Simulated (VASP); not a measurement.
Wanted: the native input for a VASP 6.6.1 run.

| Quantity | Value |
| --- | --- |
| Task | single point |
| Functional | PBE |
| Dispersion | D3(BJ) |
| Potentials or basis | VASP PAW PBE potentials, release 64 (Mo_sv, S) |
| Cutoff | 520 eV |
| k mesh | 9 × 9 × 1 |
| Occupations | gaussian, width 0.05 eV |
| Spin | no spin polarisation |
| Dipole correction | yes |
| Further INCAR settings | ALGO = Normal; EDIFF = 1e-06; NBANDS = 20 |

The structure of MoS2 lies in POSCAR:

```
MoS2
1.0
    3.1540364383      0.0000000000      0.0000000000
   -1.5770182191      2.7314756800      0.0000000000
    0.0000000000      0.0000000000     23.7698264192
Mo S
1 2
Direct
    0.0000000000      0.0000000000      0.2552587679
    0.3333333333      0.6666666667      0.3212018916
    0.3333333333      0.6666666667      0.1893156442
```

The cell was built by a generator and needn't be a form met in nature.

The cell isn't the ideal one: the lower layer alone in the bilayer's cell.

One way to write it, as run:

INCAR

```
PREC     = Accurate       # precision mode
ENCUT    = 520            # plane-wave cutoff, eV
EDIFF    = 1E-6           # SCF threshold, eV
ISMEAR   = 0              # smearing method
SIGMA    = 0.05           # smearing width, eV
LREAL    = False          # projectors in reciprocal space
LASPH    = True           # aspherical terms in the spheres
NELM     = 100            # most SCF steps
ALGO     = Normal         # electronic algorithm
ISIF     = 2              # what is computed and relaxed
LWAVE    = False          # write WAVECAR
LCHARG   = False          # write CHGCAR
LDIPOL   = True         
IDIPOL   = 3            
DIPOL    = 0.5 0.5 0.255
GGA      = PE             # functional
IVDW     = 12             # dispersion correction
NBANDS   = 20             # bands
```

KPOINTS

```
regular mesh
0
Gamma
  9 9 1
```

Potentials or basis: VASP PAW PBE potentials, release 64 (Mo_sv, S).

Run with:

```bash
$ cat potpaw_PBE.64/Mo_sv/POTCAR potpaw_PBE.64/S/POTCAR > POTCAR
$ mpirun -np 1 vasp_std > vasp.out
```

It gave:

The largest force is 0.012 eV/Å. The band gap on the k mesh is 1.78 eV, direct. The dispersion energy per atom is -0.319 eV.

Run time: 42 s on 1 thread of Intel(R) Xeon(R) Platinum 8488C (Sapphire Rapids), on a shared host, peak memory 0.31 GiB.
